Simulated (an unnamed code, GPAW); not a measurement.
## A script for ZrTeO (PBE in single-zeta orbitals)

These are simulated results from GPAW 26.7.0, not measurements. The cell was built from a prototype and was relaxed with r2SCAN in plane waves (unnamed code). It may be hypothetical. It is a single sheet, repeated along a and b, with vacuum along c. All runs are without spin polarisation.

In-plane lattice: a = 3.570 Å, b = 3.570 Å, γ = 120.0°; thickness between the outer nuclei 2.72 Å. Zr has 3 O at 2.18 Å and 3 Te at 2.88 Å; O has 3 Zr at 2.18 Å; Te has 3 Zr at 2.88 Å.

The basis is minimal: single zeta, one radial function for each shell that the log's basis lists. It describes the filled bands fairly and the empty ones poorly.

run.py reads:

```python
import json
from ase import Atoms
from gpaw import GPAW, PW, FermiDirac

atoms = Atoms(['Zr', 'O', 'Te'],
              cell=[[3.570452, 0.0, 0.0], [-1.785226, 3.092102, 0.0], [0.0, 0.0, 30.320626]],
              scaled_positions=[[-0.0, 0.0, 0.3111], [0.333333, 0.666667, 0.334515], [0.666667, 0.333333, 0.244868]],
              pbc=True)
calc = GPAW(mode='lcao', basis='sz(dzp)', h=0.2, xc='PBE', kpts={'size': (6, 6, 1), 'gamma': True},
            occupations=FermiDirac(0.02), maxiter=100, legacy_gpaw=True, txt='gpaw.txt')
atoms.calc = calc
res = {'energy': atoms.get_potential_energy(force_consistent=True)}
res['electrons'] = calc.get_number_of_electrons()
res['k'] = calc.get_ibz_k_points().tolist()
res['levels'] = [calc.get_eigenvalues(kpt=i).tolist() for i in range(len(res['k']))]
points = [[0.0, 0.0, 0.0], [0.5, 0.0, 0.0], [0.333333, 0.333333, 0.0], [0.25, 0.25, 0.0]]
bands = calc.fixed_density(kpts=points, symmetry='off', txt='bands.txt')
res['points'] = [bands.get_eigenvalues(kpt=i).tolist() for i in range(len(points))]
json.dump(res, open('results.json', 'w'))
print('free energy (eV):', round(res['energy'], 5))
```

Command: `python run.py`.

The log gpaw.txt, trimmed of paths, versions and times, then the last line on the terminal. An iter line gives the energy in eV and the logarithms of the changes of orbitals (plane waves alone) and density (c: converged):

```
___ ___ ___ _ _ _
 |   |   |_  | | | |

 | | | | | . | | | |

 |__ |  _|___|_____|  26.7.0
 |___|_|

Input parameters:
  basis: sz(dzp)
  h: 0.2
  kpts: {gamma: True,
         size: (6, 6, 1)}
  maxiter: 100
  mode: lcao
  occupations: {fixmagmom: False,
                name: fermi-dirac,
                width: 0.02}
  xc: PBE

System changes: positions, numbers, cell, pbc, initial_charges, initial_magmoms

Initialize ...

species:
  Zr:
    name:    Zirconium
    Z:       40.0
    valence: 12
    core:    28
    charge:  0.0  # [|e|]
    compensation charges:
      type: gauss
      rc: 0.40  # [Å]
      lmax: 2
    cutoffs:
      filter: 2.39  # [Å]
      core: 1.59  # [Å]
    projectors
    | kind |    occ | energy [eV] | rcut [Å] |

    |------|--------|-------------|----------|

    |   4s |  2.000 |     -54.478 |    1.323 |

    |   5s |  2.000 |      -4.438 |    1.323 |

    |   4p |  6.000 |     -32.467 |    1.334 |

    |   5p |  0.000 |      -1.470 |    1.334 |

    |   4d |  2.000 |      -3.600 |    1.244 |

    |    d |        |      23.611 |    1.244 |

    LCAO basis set for Zr:
      Name: sz(dzp)
      Number of radial functions: 5
      Number of spherical harmonics: 13
        l=0, rc=3.8594 Bohr: 4s-sz confined orbital
        l=0, rc=10.2031 Bohr: 5s-sz confined orbital
        l=1, rc=4.4531 Bohr: 4p-sz confined orbital
        l=1, rc=13.3594 Bohr: 5p-sz confined orbital
        l=2, rc=7.9062 Bohr: 4d-sz confined orbital
      Number of RI-basis functions 0

  O:
    name:    Oxygen
    Z:       8.0
    valence: 6
    core:    2
    charge:  0.0  # [|e|]
    compensation charges:
      type: gauss
      rc: 0.21  # [Å]
      lmax: 2
    cutoffs:
      filter: 1.17  # [Å]
      core: 0.83  # [Å]
    projectors
    | kind |    occ | energy [eV] | rcut [Å] |

    |------|--------|-------------|----------|

    |   2s |  2.000 |     -23.961 |    0.688 |

    |   2p |  4.000 |      -9.029 |    0.598 |

    |    s |        |       3.251 |    0.688 |

    |    p |        |      18.182 |    0.598 |

    |    d |        |       0.000 |    0.619 |

    LCAO basis set for O:
      Name: sz(dzp)
      Number of radial functions: 2
      Number of spherical harmonics: 4
        l=0, rc=4.3438 Bohr: 2s-sz confined orbital
        l=1, rc=5.3906 Bohr: 2p-sz confined orbital
      Number of RI-basis functions 0

  Te:
    name:    Tellurium
    Z:       52.0
    valence: 6
    core:    46
    charge:  0.0  # [|e|]
    compensation charges:
      type: gauss
      rc: 0.36  # [Å]
      lmax: 2
    cutoffs:
      filter: 2.09  # [Å]
      core: 3.17  # [Å]
    projectors
    | kind |    occ | energy [eV] | rcut [Å] |

    |------|--------|-------------|----------|

    |   5s |  2.000 |     -15.089 |    1.180 |

    |   5p |  4.000 |      -5.955 |    1.196 |

    |    s |        |      12.123 |    1.180 |

    |    p |        |      21.256 |    1.196 |

    |    d |        |       0.000 |    1.238 |

    LCAO basis set for Te:
      Name: sz(dzp)
      Number of radial functions: 2
      Number of spherical harmonics: 4
        l=0, rc=6.2500 Bohr: 5s-sz confined orbital
        l=1, rc=8.0156 Bohr: 5p-sz confined orbital
      Number of RI-basis functions 0

Reference energy: -284725.106970  # eV

Spin-paired calculation

Convergence criteria:
 Maximum [total energy] change in last 3 cyles: 0.0005 eV / valence electron
 Maximum integral of absolute [dens]ity change: 0.0001 electrons / valence electron
 Maximum integral of absolute [eigenst]ate change: 4e-08 eV^2 / valence electron
 Maximum number of scf [iter]ations: 100
 (Square brackets indicate name in SCF output, whereas a 'c' in
 the SCF output indicates the quantity has converged.)

Symmetries present (total): 1

  ( 1  0  0)
  ( 0  1  0)
  ( 0  0  1)

36 k-points: 6 x 6 x 1 Monkhorst-Pack grid + [1/12,1/12,0.000000]
20 k-points in the irreducible part of the Brillouin zone
       k-points in crystal coordinates                weights
   0:     0.00000000    0.00000000    0.00000000          1/36
   1:     0.00000000    0.16666667    0.00000000          2/36
   2:     0.00000000    0.33333333    0.00000000          2/36
   3:     0.00000000    0.50000000    0.00000000          1/36
   4:     0.16666667   -0.33333333    0.00000000          2/36
   5:     0.16666667   -0.16666667    0.00000000          2/36
   6:     0.16666667    0.00000000    0.00000000          2/36
   7:     0.16666667    0.16666667    0.00000000          2/36
   8:     0.16666667    0.33333333    0.00000000          2/36
   9:     0.16666667    0.50000000    0.00000000          2/36
          ...
  19:     0.50000000    0.50000000    0.00000000          1/36

Wave functions: LCAO
  Diagonalizer: Serial LAPACK
  Atomic Correction: dense with blas
  Data-type: complex

Occupation numbers: Fermi-Dirac:
  width: 0.0200  # eV

Eigensolver
   LCAO using direct dense diagonalizer

Densities:
  Coarse grid: 16*16*152 grid
  Fine grid: 32*32*304 grid
  Total Charge: 0.000000

Density mixing:
  Method: separate
  Backend: msr1
  Linear mixing parameter: 0.05
  old densities: 10
  Width of damping distribution: 1.1
  Damping of long wavelength oscillations: 20

Hamiltonian:
  XC and Coulomb potentials evaluated on a 32*32*304 grid
  Using the PBE Exchange-Correlation functional
  Interpolation: tri-quintic (5. degree polynomial)
  Poisson solver: FastPoissonSolver using
    Stencil: 8*3+1=25 point O(h^6) finite-difference Laplacian
    FFT axes: [np.int64(0), np.int64(1), np.int64(2)]
    FST axes: []

XC parameters: PBE with 2 nearest neighbor stencil

Total number of cores used: 1

Number of atoms: 3
Number of atomic orbitals: 21
Number of bands in calculation: 19
Number of valence electrons: 24
Bands to converge: occupied
Positions:
   0 Zr     0.000000    0.000000    9.432747    ( 0.0000,  0.0000,  0.0000)
   1 O     -0.000002    2.061402   10.142704    ( 0.0000,  0.0000,  0.0000)
   2 Te     1.785228    1.030700    7.424551    ( 0.0000,  0.0000,  0.0000)

Unit cell:
           periodic     x           y           z      points  spacing
  1. axis:    yes    3.570452    0.000000    0.000000    16     0.1933
  2. axis:    yes   -1.785226    3.092102    0.000000    16     0.1933
  3. axis:    yes    0.000000    0.000000   30.320626   152     0.1995

  Lengths:   3.570452   3.570452  30.320626
  Angles:   90.000000  90.000000 120.000001

Effective grid spacing dv^(1/3) = 0.2049

iter:   1   -20.616381        c
iter:   2   -20.067305        c -1.10
iter:   3   -19.290739        c -1.16
iter:   4   -19.079012        c -1.34
iter:   5   -19.122364        c -1.60
iter:   6   -19.044362        c -1.72
iter:   7   -19.043261        c -2.56
iter:   8   -19.043047c       c -2.85
iter:   9   -19.042988c       c -3.62
iter:  10   -19.042992c       c -3.93
iter:  11   -19.042994c       c -4.61c

Converged after 11 iterations.

Energy contributions relative to reference atoms: (reference = -284725.106970)

Kinetic:        +33.345241
Potential:      -32.999802
External:        +0.000000
XC:             -20.016365
Entropy (-ST):   -0.003099
Local:           +0.629482
SIC:             +0.000000
--------------------------
Free energy:    -19.044544
Extrapolated:   -19.042994

Showing only first 2 kpts
 Kpt  Band  Eigenvalues  Occupancy
  0    10     -1.42508    1.38222
  0    11     -1.42380    1.35475
  0    12     -0.80156    0.00000
  0    13     -0.79693    0.00000

  1    10     -3.33702    2.00000
  1    11     -2.35032    2.00000
  1    12     -1.05882    0.00000
  1    13     -0.07540    0.00000

Fermi level: -1.40897

Gap: 0.033 eV
Transition (v -> c):
  (s=0, k=0, n=11, [0.00, 0.00, 0.00]) -> (s=0, k=14, n=12, [0.33, 0.33, 0.00])
Direct/indirect transitions are different
Direct gap: 0.622 eV
Transition at: (s=0, k=0, n=11, [0.00, 0.00, 0.00])

free energy (eV): -19.04454
```

The gap in the log is over the mesh alone; results.json adds the listed points. PBE in single-zeta orbitals gives a level spacing of 0.01 eV, too small to call a gap. On the same cell, plane-wave PBE (unnamed code, 12×12×1 k points and the special points) gives no gap (an overlap of 0.04 eV at the points read) and r2SCAN a gap of 0.12 eV; on shared hosts these took about 15 and 43 core-seconds on the 3-atom cell. Spin-orbit coupling, left out in all these runs, can cut or reorder the gap by tenths of an eV, up to about 1 eV with Pb or Bi.

No spin-orbit coupling is included; it can move band edges with weight on the heavy atoms by tenths of an eV.
